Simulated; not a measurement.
## Stability of a relaxed cell of NbRu$_{3}$

Atoms and cell were relaxed at zero pressure (3.9 % in volume from the start). The relaxed cell:

```
Nb Ru
1.0
     3.89410    0.00000    0.00000
     0.00000    3.89410    0.00000
     0.00000    0.00000    3.89410
Nb Ru
1 3
Direct
  0.00000 0.00000 0.00000
  0.00000 0.50000 0.50000
  0.50000 0.00000 0.50000
  0.50000 0.50000 0.00000
```

Space group Pm-3m (No. 221); conventional cell a = 3.894 Å, b = 3.894 Å, c = 3.894 Å, α = 90.00°, β = 90.00°, γ = 90.00°.

Computed with plane-wave PAW DFT: PBE, 420 eV cutoff, 8×8×8 Γ-centred mesh, fermi-dirac occupations of width 0.012 eV. Spin: none; no U, no spin-orbit coupling.

What is its formation energy?

-0.136 eV an atom at 0 K against the elements' lowest computed crystals and the free molecules of gases, with no empirical correction.

Does it lie on the convex hull?

Among the phases that we computed and relaxed alike, the lowest mixture with other formulas is 50 % Ru + 50 % NbRu (shares of atoms). The cell lies 41 meV an atom below it, so this formula doesn't split. No lower structure of the same formula is in the table beyond the error of 20 meV, so it is stable at this level.

The start was: a known structure type with other elements put in, at an estimated volume. An invented cell need not be a known compound.

Caveats: differences under 20 meV an atom lie within the error of meshes and cutoff; no moments were allowed, so a magnetic state may lie lower; the relaxation keeps the start's symmetry, so a distorted cell may lie lower.

Time and hardware: the run behind this (4 atoms in its input) needed 17 s of wall time on 2 threads of Arm Neoverse V2, with a peak memory of 0.39 GiB. Command: `dft run input.yaml --threads 2 --pin off --max-ram 2560MiB --backend cpu --events-out ev --progress --plain --runs-dir out`. The host was shared with other jobs. The program was a development build.
